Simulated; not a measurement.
Theory: DFT PBE, scalar-relativistic, plane waves, PAW. Settings: cutoff 420 eV, Γ-centred meshes spaced at most about 0.3 Å⁻¹, and about 0.25 Å⁻¹ or finer for metals (2π included), Gaussian smearing. No spin polarisation.

These are static total energies at zero pressure.

Question: Order these relaxed structures of HfCl5 by energy, lowest first, with the energy over the lowest of them.
A.

Space group P6/mmm (No. 191). a = 5.649 Å, b = 5.649 Å, c = 8.757 Å, α = 90.00°, β = 90.00°, γ = 120.00°
```csv
atom,site,symmetry,x,y,z
Hf,1b,6/mmm,0.0000,0.0000,0.5000
Cl,3g,mmm,0.5000,0.0000,0.5000
Cl,2e,6mm,0.0000,0.0000,0.2333
```

B.

Space group P-62m (No. 189). a = 8.185 Å, b = 8.185 Å, c = 3.160 Å, α = 90.00°, β = 90.00°, γ = 120.00°
| atom | site | symmetry | x | y | z |
| --- | --- | --- | --- | --- | --- |
| Hf | 1b | -62m | 0.0000 | 0.0000 | 0.5000 |
| Cl | 3f | m2m | 0.0000 | 0.7675 | 0.0000 |
| Cl | 2d | -6.. | 0.3333 | 0.6667 | 0.5000 |

C.

Space group R-3m:H (No. 166). a = 6.913 Å, b = 6.913 Å, c = 9.929 Å, α = 90.00°, β = 90.00°, γ = 120.00°
```tsv
atom	site	symmetry	x	y	z
Hf	3a	-3m	0.0000	0.0000	0.0000
Cl	9d	.2/m	0.1667	0.3333	0.8333
Cl	6c	3m	0.3333	0.6667	0.2677
```

Answer: A (0 meV/atom), B (37 meV/atom), C (249 meV/atom). Counting Cl atoms around Hf (those within 1.25 times the shortest such distance or 1.15 times the sum of covalent radii; a plus sign parts nearer from farther groups): A has Hf 2+6; B has Hf 6; C has Hf 6. C holds Cl–Cl pairs (shortest 2.01 Å) (bonds between like non-metal atoms; other contacts aren't counted). All come from invented guesses.

Weakly bound directions are ill-defined at this level, which has no dispersion term (P6/mmm, P-62m), and this can change margins and order among such cells. Spin–orbit coupling, which can matter for Hf, is left out. In P6/mmm, P-62m, R-3m an odd number of electrons in the primitive cell allows no gap without spin; a larger cell or a magnetic state could open one. A magnetic state wasn't ruled out in cells without spin, among them P6/mmm, P-62m, R-3m. Cells relaxed within their symmetry can be saddle points. Some types were kept out of the candidates beforehand, so the set may lack a known form.
